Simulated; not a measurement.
Theory: DFT PBE, scalar-relativistic, plane waves, PAW. All cells share a 420 eV cutoff and Γ-centred k meshes spaced about 0.3 Å⁻¹ or finer (0.25 for metals, 2π included). No spin polarisation.

Structures of ZnTe3P2Pt, relaxed with PBE:

A.

Space group P4mm (No. 99). a = 4.786 Å, b = 4.786 Å, c = 7.593 Å, α = 90.00°, β = 90.00°, γ = 90.00°
```json
{"atom": "Zn", "site": "1b", "symmetry": "4mm", "x": "0.5000", "y": "0.5000", "z": "0.0003"}
{"atom": "Te", "site": "2c", "symmetry": "2mm.", "x": "0.5000", "y": "0.0000", "z": "0.1797"}
{"atom": "Te", "site": "1b", "symmetry": "4mm", "x": "0.5000", "y": "0.5000", "z": "0.6651"}
{"atom": "P", "site": "1a", "symmetry": "4mm", "x": "0.0000", "y": "0.0000", "z": "0.3762"}
{"atom": "P", "site": "1a", "symmetry": "4mm", "x": "0.0000", "y": "0.0000", "z": "0.9712"}
{"atom": "Pt", "site": "1a", "symmetry": "4mm", "x": "0.0000", "y": "0.0000", "z": "0.6732"}
```

B.

Space group R-3m:H (No. 166). a = 7.406 Å, b = 7.406 Å, c = 11.280 Å, α = 90.00°, β = 90.00°, γ = 120.00°
| atom | site | symmetry | x | y | z |
| --- | --- | --- | --- | --- | --- |
| Zn | 3a | -3m | 0.0000 | 0.0000 | 0.0000 |
| Te | 9e | .2/m | 0.1667 | 0.3333 | 0.3333 |
| P | 6c | 3m | 0.3333 | 0.6667 | 0.4696 |
| Pt | 3b | -3m | 0.3333 | 0.6667 | 0.1667 |

C.

Space group P4/mmm (No. 123). a = 4.023 Å, b = 4.023 Å, c = 10.314 Å, α = 90.00°, β = 90.00°, γ = 90.00°
| atom | site | symmetry | x | y | z |
| --- | --- | --- | --- | --- | --- |
| Zn | 1c | 4/mmm | 0.5000 | 0.5000 | 0.0000 |
| Te | 2g | 4mm | 0.0000 | 0.0000 | 0.2422 |
| Te | 1d | 4/mmm | 0.5000 | 0.5000 | 0.5000 |
| P | 2h | 4mm | 0.5000 | 0.5000 | 0.7740 |
| Pt | 1b | 4/mmm | 0.0000 | 0.0000 | 0.5000 |

With PBE the energies per atom relative to A are: B −23 meV, C −198 meV.

**Question.** Does r2SCAN, as single points on these cells at 500 eV, keep the order?

**Answer.** The order stays C < B < A.

```
cell   group  coarse PBE screen (meV/atom, to 10)  PBE, fine mesh (meV/atom)  r2SCAN at the PBE cell (meV/atom)  r2SCAN pressure (GPa)  gap PBE (eV)  gap r2SCAN (eV)
   A    P4mm                                    0                          0                                  0                   -1.2          0.00             0.00
   B    R-3m                                  -20                        -23                                -44                   -1.4          0.00             0.00
   C  P4/mmm                                 -190                       -198                               -209                   -1.3          0.00             0.00
```

Energies count from A, gaps are read on the mesh, and pressure is positive in compression.

Even the lowest cell shown lies +0.05 eV/atom against the elements' standard structures at this level. For metals, differences of a few meV/atom aren't resolved. These runs have no spin–orbit coupling, which can matter for Pt and Te. With atoms moved at random, C came back, yet its phonons dip to 21i cm⁻¹, so its stability is open. Other cells relaxed within their symmetry can be saddle points.

Wall-clock times, where recorded: r2SCAN single point (3 runs, 7 atoms), 83 to 98 s each on one thread; PBE cell relaxation (3 runs, 7 atoms), 2.8 to 5.7 min each on one thread; PBE phonon run, 26 min on 3 threads. They ran on Intel Xeon at 2.5 GHz (Skylake/Cascade Lake). Launch command of the longest: `dft run input.yaml --threads 3 --pin off --max-ram 7680MiB --backend cpu --events-out ev --progress --plain --runs-dir out`. The times give a sense of scale, and aren't a controlled comparison. The hosts were shared with other jobs. The program was a development build.
